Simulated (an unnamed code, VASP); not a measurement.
**Two plane-wave programs on ZnF2**

Contents of INCAR:

```
ALGO     = Normal         # electronic algorithm
EDIFF    = 1E-6           # SCF threshold, eV
EDIFFG   = -0.05          # ionic threshold
ENCUT    = 600            # plane-wave cutoff, eV
GGA      = PS             # functional
IBRION   = 2              # ionic algorithm
ISIF     = 3              # what is computed and relaxed
ISMEAR   = 0              # smearing method
LASPH    = True           # aspherical terms in the spheres
LCHARG   = False          # write CHGCAR
LREAL    = False          # projectors in reciprocal space
LWAVE    = False          # write WAVECAR
NELM     = 100            # most SCF steps
NSW      = 100            # ionic steps
PREC     = Accurate       # precision mode
SIGMA    = 0.1            # smearing width, eV
```

File KPOINTS:

```
k-points
0
Gamma
  4 4 6
```

File POSCAR:

```
ZnF2
1.0
    4.5051918700      0.0000000000      0.0000000000
    0.0000000000      4.5949877100      0.0000000000
    0.0000000000      0.0000000000      3.0259782800
Zn F
2 4
Direct
    0.0000000000      0.0000000000      0.0000000000
    0.5000000000      0.5000000000      0.5000000000
    0.2878925700      0.3191676300      0.0000000000
    0.2121074300      0.8191676300      0.5000000000
    0.7121074300      0.6808323700      0.0000000000
    0.7878925700      0.1808323700      0.5000000000
```

Input for the unnamed code:

```yaml
crystal:
  lattice:
    - [4.50519187, 0.0, 0.0]
    - [0.0, 4.59498771, 0.0]
    - [0.0, 0.0, 3.02597828]
  atoms:
    - { symbol: Zn, position: [0.0, 0.0, 0.0] }
    - { symbol: Zn, position: [0.5, 0.5, 0.5] }
    - { symbol: F, position: [0.28789257, 0.31916763, 0.0] }
    - { symbol: F, position: [0.21210743, 0.81916763, 0.5] }
    - { symbol: F, position: [0.71210743, 0.68083237, 0.0] }
    - { symbol: F, position: [0.78789257, 0.18083237, 0.5] }
basis:
  ecutwfc: 420
kpoints:
  mp_grid: { grid: [4, 4, 6] }
hamiltonian:
  xc: pbesol
scf:
  occupations: { method: gaussian, width: 0.1 }
output:
  forces: true
  stress: true
  eigenvalues: true
relax:
  adjacent_minimum: "off"
  f_tol: 0.05
  max_steps: 80
  cell: { stress_tol: 0.5 }
```

The cell was built by a generator and needn't be a form met in nature.

Alike in both runs: task relaxation of cell and atoms; functional PBEsol; k mesh 4 × 4 × 6; occupations gaussian, width 0.1 eV; no spin polarisation.

|  | VASP | unnamed code |
| --- | --- | --- |
| version | VASP 6.6.1 | unnamed code |
| potentials or method | VASP PAW PBE potentials, release 64 (Zn, F) | scalar-relativistic, plane waves, PAW |
| plane-wave cutoff (eV) | 600 | 420 |
| valence electrons in the cell | 52 | 52 |

The unnamed code gave:

```
gap on the k mesh at the Fermi level, each at its own relaxed structure (eV) : 3.45
relaxed volume (Å³/atom)                                                     : 11.57
relaxed cell length with the largest relative difference (Å)                 : 4.724
energy change over the relaxation (meV/atom)                                 : -49
```

**Question.** What did VASP give for the same quantities?

**Answer.** gap on the k mesh at the Fermi level, each at its own relaxed structure (eV): 3.35; relaxed volume (Å³/atom): 11.64; relaxed cell length with the largest relative difference (Å): 4.761; energy change over the relaxation (meV/atom): -53.

Caveats: the PAW data sets were made with another functional, which shifts forces and pressure a little (VASP). As with any semilocal functional, this PBEsol gap is likely too small.

Run times:

- unnamed code: 10 s of wall time on 4 threads of an Arm Neoverse V1, started by `dft run input.yaml --threads 4 --pin off --max-ram 10240MiB --backend cpu --events-out ev --progress --plain --runs-dir out`.

Each run was timed once on a host shared with other jobs, which can slow it. The unnamed code's time covers its whole relaxation, of 7 steps. The unnamed code was a development build.
